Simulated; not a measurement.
# Forms of Be₃Se₂S: one energy to predict

Theory: DFT PBE, scalar-relativistic, plane waves, PAW. All cells share a 420 eV cutoff and Γ-centred k meshes spaced at most about 0.3 Å⁻¹ (2π included). No spin polarisation.

These are static total energies at zero pressure. Rows are sorted by volume; energies count from the lowest form computed. Coordination counts S or Se atoms around Be (for each partner element, those within 1.25 times its shortest distance or 1.15 times the sum of covalent radii, where it is the nearest in units of that sum or under 1.3).

| row | form | source | atoms | coordination | V (Å³/atom) | gap on mesh (eV) | ΔE (meV/atom) |
| --- | --- | --- | --- | --- | --- | --- | --- |
| 1 | Imm2 | invented | 6 | Be 4 | 16.4 | 2.68 | 0 |
| 2 | I-4m2 | invented | 6 | Be 4 | 16.4 | 2.72 | 4 |
| 3 | Cmc2_1 | invented | 12 | Be 4 | 16.4 | 3.41 | 4 |
| 4 | P3m1 | invented | 6 | Be 4 | 16.4 | 2.61 | 8 |
| 5 | P6_3mc | invented | 12 | Be 4 | 16.4 | 3.24 | ? |

The cell of row 5:

```
Be Se S
1.0
     3.58307    0.00000    0.00000
    -1.79153    3.10303    0.00000
     0.00000    0.00000   17.70184
Be Se S
6 4 2
Direct
  0.66667 0.33333 0.61973
  0.33333 0.66667 0.79151
  0.66667 0.33333 0.96313
  0.33333 0.66667 0.46313
  0.66667 0.33333 0.29152
  0.33333 0.66667 0.11973
  0.33333 0.66667 0.66474
  0.66667 0.33333 0.83569
  0.33333 0.66667 0.33569
  0.66667 0.33333 0.16474
  0.33333 0.66667 0.00020
  0.66667 0.33333 0.50020
```

Question: How far above the lowest form does the open row lie?

Answer: 14 meV/atom, which puts it above row 4, the highest in the table. Counting S or Se atoms around Be, row 5 and the lowest form (row 1) both have Be 4.

An observed structure of this formula, if there is one, may be missing.

Kohn–Sham gaps at this level usually fall short of measured ones. Cells relaxed within their symmetry can be saddle points. Some candidate types were left out of the draw beforehand, so a known form may be missing.
